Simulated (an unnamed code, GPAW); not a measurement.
Na$_{3}$Sb: GLLB-SC, run from Python

These are simulated results from GPAW 26.7.0, not measurements. The cell was built from a prototype and was relaxed with r2SCAN in plane waves (unnamed code). Not every such cell is a known phase. All runs are without spin polarisation.

The symmetry is Fm-3m (No. 225, cubic); conventional cell a = 7.462 Å, 25.97 Å³ an atom. Na has 4 Na at 3.23 Å and 4 Sb at 3.23 Å; Na has 8 Na at 3.23 Å and 6 Sb at 3.73 Å; Sb has 14 Na at 3.23–3.73 Å.

GLLB-SC is a model potential. Its fundamental gap is the Kohn-Sham gap plus a derivative discontinuity, which the script evaluates at the band edges among the listed k points. Its total energy isn't variational and serves nothing here.

Input script:

```python
import json
from ase import Atoms
from gpaw import GPAW, PW, FermiDirac

atoms = Atoms(['Na', 'Na', 'Na', 'Sb'],
              cell=[[0.0, 3.730847, 3.730847], [3.730847, 0.0, 3.730847], [3.730847, 3.730847, 0.0]],
              scaled_positions=[[0.25, 0.25, 0.25], [0.75, 0.75, 0.75], [0.5, 0.5, 0.5], [0.0, -0.0, -0.0]],
              pbc=True)
calc = GPAW(mode=PW(400), xc='GLLBSC', kpts={'size': (4, 4, 4), 'gamma': True},
            occupations=FermiDirac(0.02), maxiter=100, legacy_gpaw=True, txt='gpaw.txt')
atoms.calc = calc
res = {'energy': atoms.get_potential_energy(force_consistent=True)}
res['electrons'] = calc.get_number_of_electrons()
res['k'] = calc.get_ibz_k_points().tolist()
res['levels'] = [calc.get_eigenvalues(kpt=i).tolist() for i in range(len(res['k']))]
points = [[0.0, 0.0, 0.0], [0.5, 0.0, 0.5], [0.625, 0.25, 0.625], [0.375, 0.375, 0.75], [0.5, 0.5, 0.5], [0.5, 0.25, 0.75]]
bands = calc.fixed_density(kpts=points, symmetry='off', nbands=round(res['electrons']) // 2 + 6, convergence={'bands': -2}, txt='bands.txt')
res['points'] = [bands.get_eigenvalues(kpt=i).tolist() for i in range(len(points))]
homo, lumo = bands.get_homo_lumo()
potential = calc.hamiltonian.xc.response.calculate_discontinuity_potential(homo, lumo)
res['discontinuity'] = bands.hamiltonian.xc.response.calculate_discontinuity(potential)
json.dump(res, open('results.json', 'w'))
print('free energy (eV):', round(res['energy'], 5))
```

Command: `python run.py`.

The log gpaw.txt, trimmed of paths, versions and times, then the last line on the terminal. An iter line gives the energy in eV and the logarithms of the changes of orbitals (plane waves alone) and density (c: converged):

```
___ ___ ___ _ _ _
 |   |   |_  | | | |

 | | | | | . | | | |

 |__ |  _|___|_____|  26.7.0
 |___|_|

Input parameters:
  kpts: {gamma: True,
         size: (4, 4, 4)}
  maxiter: 100
  mode: {ecut: 400.0,
         name: pw}
  occupations: {fixmagmom: False,
                name: fermi-dirac,
                width: 0.02}
  xc: GLLBSC

System changes: positions, numbers, cell, pbc, initial_charges, initial_magmoms

Initialize ...

species:
  Na:
    name:    Sodium
    Z:       11.0
    valence: 7
    core:    4
    charge:  0.0  # [|e|]
    compensation charges:
      type: gauss
      rc: 0.37  # [Å]
      lmax: 2
    cutoffs:
      filter: 2.17  # [Å]
      core: 2.51  # [Å]
    projectors
    | kind |    occ | energy [eV] | rcut [Å] |

    |------|--------|-------------|----------|

    |   3s |  1.000 |      -3.912 |    1.201 |

    |   2p |  6.000 |     -30.109 |    1.217 |

    |   3p |  0.000 |      -2.230 |    1.217 |

    |    s |        |      23.299 |    1.201 |

    |    d |        |       0.000 |    1.238 |

    Using partial waves for Na as LCAO basis

  Sb:
    name:    Antimony
    Z:       51.0
    valence: 15
    core:    36
    charge:  0.0  # [|e|]
    compensation charges:
      type: gauss
      rc: 0.36  # [Å]
      lmax: 2
    cutoffs:
      filter: 2.23  # [Å]
      core: 2.23  # [Å]
    projectors
    | kind |    occ | energy [eV] | rcut [Å] |

    |------|--------|-------------|----------|

    |   5s |  2.000 |     -14.453 |    1.154 |

    |   5p |  3.000 |      -6.823 |    1.233 |

    |   4d | 10.000 |     -35.067 |    1.196 |

    |    s |        |      12.758 |    1.154 |

    |    p |        |      20.389 |    1.233 |

    |    d |        |      -7.855 |    1.196 |

    Using partial waves for Sb as LCAO basis

Reference energy: -189426.533352  # eV

Spin-paired calculation

Convergence criteria:
 Maximum [total energy] change in last 3 cyles: 0.0005 eV / valence electron
 Maximum integral of absolute [dens]ity change: 0.0001 electrons / valence electron
 Maximum integral of absolute [eigenst]ate change: 4e-08 eV^2 / valence electron
 Maximum number of scf [iter]ations: 100
 (Square brackets indicate name in SCF output, whereas a 'c' in
 the SCF output indicates the quantity has converged.)

Symmetries present (total): 48

  ( 1  0  0)  ( 1  0  0)  ( 1  0  0)  ( 1  0  0)  ( 1  0 -1)  ( 1  0 -1)
  ( 1  0 -1)  ( 1 -1  0)  ( 0  1  0)  ( 0  0  1)  ( 1  0  0)  ( 1 -1  0)
  ( 1 -1  0)  ( 1  0 -1)  ( 0  0  1)  ( 0  1  0)  ( 1 -1  0)  ( 1  0  0)

  ( 1  0 -1)  ( 1  0 -1)  ( 1 -1  0)  ( 1 -1  0)  ( 1 -1  0)  ( 1 -1  0)
  ( 0  1 -1)  ( 0  0 -1)  ( 1  0  0)  ( 1  0 -1)  ( 0 -1  1)  ( 0 -1  0)
  ( 0  0 -1)  ( 0  1 -1)  ( 1  0 -1)  ( 1  0  0)  ( 0 -1  0)  ( 0 -1  1)

  ( 0  1  0)  ( 0  1  0)  ( 0  1  0)  ( 0  1  0)  ( 0  1 -1)  ( 0  1 -1)
  ( 1  0  0)  ( 0  1 -1)  ( 0  0  1)  (-1  1  0)  ( 1  0 -1)  ( 0  1  0)
  ( 0  0  1)  (-1  1  0)  ( 1  0  0)  ( 0  1 -1)  ( 0  0 -1)  (-1  1  0)

  ( 0  1 -1)  ( 0  1 -1)  ( 0  0  1)  ( 0  0  1)  ( 0  0  1)  ( 0  0  1)
  ( 0  0 -1)  (-1  1  0)  ( 1  0  0)  ( 0  1  0)  ( 0 -1  1)  (-1  0  1)
  ( 1  0 -1)  ( 0  1  0)  ( 0  1  0)  ( 1  0  0)  (-1  0  1)  ( 0 -1  1)
[... 6 lines left out ...]
  ( 0 -1  0)  (-1  0  1)  ( 1 -1  0)  ( 0  0 -1)  ( 0 -1  1)  (-1  0  0)
  ( 1 -1  0)  ( 0  0  1)  ( 0 -1  1)  (-1  0  0)  ( 1 -1  0)  ( 0  0 -1)

  (-1  1  0)  (-1  1  0)  (-1  1  0)  (-1  1  0)  (-1  0  1)  (-1  0  1)
  ( 0  1  0)  ( 0  1 -1)  (-1  0  1)  (-1  0  0)  ( 0  0  1)  ( 0 -1  1)
  ( 0  1 -1)  ( 0  1  0)  (-1  0  0)  (-1  0  1)  ( 0 -1  1)  ( 0  0  1)

  (-1  0  1)  (-1  0  1)  (-1  0  0)  (-1  0  0)  (-1  0  0)  (-1  0  0)
  (-1  1  0)  (-1  0  0)  ( 0  0 -1)  ( 0 -1  0)  (-1  1  0)  (-1  0  1)
  (-1  0  0)  (-1  1  0)  ( 0 -1  0)  ( 0  0 -1)  (-1  0  1)  (-1  1  0)

64 k-points: 4 x 4 x 4 Monkhorst-Pack grid + [1/8,1/8,1/8]
8 k-points in the irreducible part of the Brillouin zone
       k-points in crystal coordinates                weights
   0:     0.00000000    0.00000000    0.00000000          1/64
   1:     0.25000000    0.25000000    0.00000000          6/64
   2:     0.25000000    0.25000000    0.25000000          8/64
   3:     0.50000000    0.25000000   -0.25000000          6/64
   4:     0.50000000    0.25000000    0.25000000         12/64
   5:     0.50000000    0.50000000    0.00000000          3/64
   6:     0.50000000    0.50000000    0.25000000         24/64
   7:     0.50000000    0.50000000    0.50000000          4/64

Wave functions: Plane wave expansion
  Cutoff energy: 400.000 eV
  Number of coefficients (min, max): 1868, 1917
  Pulay-stress correction: 0.000000 eV/Ang^3 (de/decut=0.000000)
  Using FFTW library
  ScaLapack parameters: grid=1x1, blocksize=None
  Wavefunction extrapolation:
    Improved wavefunction reuse through dual PAW basis

Occupation numbers: Fermi-Dirac:
  width: 0.0200  # eV

Eigensolver
   Davidson(niter=2)

Densities:
  Coarse grid: 25*25*25 grid
  Fine grid: 50*50*50 grid
  Total Charge: 0.000000

Density mixing:
  Method: separate
  Backend: msr1
  Linear mixing parameter: 0.05
  old densities: 10
  Width of damping distribution: 1.1
  Damping of long wavelength oscillations: 20

Hamiltonian:
  XC and Coulomb potentials evaluated on a 50*50*50 grid
  Using the GLLBSC Exchange-Correlation functional
  External potential:
    NoExternalPotential

XC parameters: GLLBSC functional being used consists of
  -----------------------------------------------------------------------
  | Weight | Module     | Description                                   |

  -----------------------------------------------------------------------
  |  1.000 | SCREENING  | GGA_X_PBE_SOL with 2 nearest neighbor stencil |

  |  1.000 | RESPONSE   | eps=0.0500 eV                                 |

  |  1.000 | XC         | GGA_C_PBE_SOL with 2 nearest neighbor stencil |

  -----------------------------------------------------------------------

Total number of cores used: 1

Number of atoms: 4
Number of atomic orbitals: 30
Number of bands in calculation: 26
Number of valence electrons: 36
Bands to converge: occupied

... initialized

Initializing position-dependent things.

Density initialized from atomic densities
Creating initial wave functions:
  26 bands from LCAO basis set
Positions:
   0 Na     1.865423    1.865423    1.865423    ( 0.0000,  0.0000,  0.0000)
   1 Na     5.596270    5.596270    5.596270    ( 0.0000,  0.0000,  0.0000)
   2 Na     3.730847    3.730847    3.730847    ( 0.0000,  0.0000,  0.0000)
   3 Sb     0.000000    0.000000    0.000000    ( 0.0000,  0.0000,  0.0000)

Unit cell:
           periodic     x           y           z      points  spacing
  1. axis:    yes    0.000000    3.730847    3.730847    25     0.1723
  2. axis:    yes    3.730847    0.000000    3.730847    25     0.1723
  3. axis:    yes    3.730847    3.730847    0.000000    25     0.1723

  Lengths:   5.276214   5.276214   5.276214
  Angles:   60.000000  60.000000  60.000000

Effective grid spacing dv^(1/3) = 0.1880

iter:   1   -13.245712
iter:   2   -13.473369   -1.38  -1.47
iter:   3   -12.783212   -2.41  -1.33
iter:   4   -11.180113   -2.34  -1.48
iter:   5   -10.961747   -3.35  -1.83
iter:   6   -10.656019   -3.81  -1.78
iter:   7   -10.570593   -4.38  -1.80
iter:   8   -10.665911   -4.04  -1.75
iter:   9   -10.696340   -4.51  -1.86
iter:  10   -10.781700   -3.32  -1.96
iter:  11   -10.853028   -3.64  -2.41
iter:  12   -10.847529   -5.21  -3.97
iter:  13   -10.825376   -5.89  -3.89
iter:  14   -10.842569   -6.56  -3.81
iter:  15   -10.834343c  -7.17  -4.08c
iter:  16   -10.836939c  -8.20c -4.04c

Converged after 16 iterations.

Energy contributions relative to reference atoms: (reference = -189426.533352)

Kinetic:        +21.017524
Potential:      -17.386116
External:        +0.000000
XC:             -14.559916
Entropy (-ST):   -0.000000
Local:           +0.091568
SIC:             +0.000000
--------------------------
Free energy:    -10.836939
Extrapolated:   -10.836939

GLLBSC response reference energy: 1.51393 eV (from HOMO)

Showing only first 2 kpts
 Kpt  Band  Eigenvalues  Occupancy
  0    16      1.51342    2.00000
  0    17      1.51342    2.00000
  0    18      2.83020    0.00000
  0    19      5.77418    0.00000

  1    16      1.01752    2.00000
  1    17      1.01752    2.00000
  1    18      4.01023    0.00000
  1    19      4.98062    0.00000

Fermi level: 2.23267

Gap: 1.317 eV
Transition (v -> c):
  (s=0, k=0, n=17, [0.00, 0.00, 0.00]) -> (s=0, k=0, n=18, [0.00, 0.00, 0.00])
No difference between direct/indirect transitions

free energy (eV): -10.83694
```

The gap in the log is over the mesh alone; results.json adds the listed points. GLLB-SC gives a gap of 2.05 eV (1.317 eV Kohn-Sham over the listed points plus 0.732 eV discontinuity). On the same cell, plane-wave PBE (unnamed code, 6×6×6 k points and the special points) gives a gap of 0.50 eV and r2SCAN a gap of 1.14 eV; on shared hosts these took about 2.6 and 6.8 core-seconds on the 4-atom cell. Spin-orbit coupling, left out in all these runs, can cut or reorder the gap by tenths of an eV, up to about 1 eV with Pb or Bi.

Spin-orbit coupling is left out, which matters wherever the heavy atoms make up the band edges.
